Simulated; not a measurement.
# LuMo$_{2}$: reading a single point

```
Lu Mo
1.0
     0.07959    3.87945    3.91004
     3.91461   -0.00611    3.99574
     3.97636    4.02691   -0.06787
Lu Mo
2 4
Direct
  0.99884 0.99208 0.00401
  0.26255 0.24450 0.24035
  0.61719 0.61830 0.63758
  0.12297 0.63241 0.62329
  0.62226 0.62238 0.13612
  0.63473 0.12876 0.62983
```

The numbers come from plane-wave PAW DFT: PBEsol, spin-orbit coupling, 420 eV, 4×4×4 Γ-centred k points, fermi-dirac occupations (width 0.1 eV). Nothing was relaxed.

The state carries no moments; the state need not be the lowest.

- Forces: The largest is on Mo6: 0.67 eV/Å, components (-0.27, -0.33, -0.52). It makes 92° with the line to a nearest neighbour, Mo4 at 2.69 Å.
- Electronic structure: It is a metal, with about 6 states/eV a cell as the mean within 0.25 eV of the Fermi level, mostly Mo d (57 %) and Lu d (32 %).
- Formation energy: 0.15 eV an atom against the elements' usual phases (free molecules for gases, crystals otherwise, with no correction for O₂ or N₂), so at this geometry it isn't bound against them. Relaxing would lower it.
- Stress: The pressure is -13.4 GPa (compression positive), so with the atoms held at these fractions the cell would first shrink. The principal stresses -16.2, -13.8, -10.3 GPa differ, so its shape would change too.

Origin: a cell with some sites substituted, so it need not be a known compound. Caveats: the k mesh is coarse if the cell is a metal.

Run time: the run behind this (6 atoms in its input) needed 5.5 min on 2 threads (processor not recorded). The command was `dft run input.yaml --threads 2 --pin off --max-ram 5120MiB --backend cpu --events-out ev --progress --plain --runs-dir out`. The program was a development build.
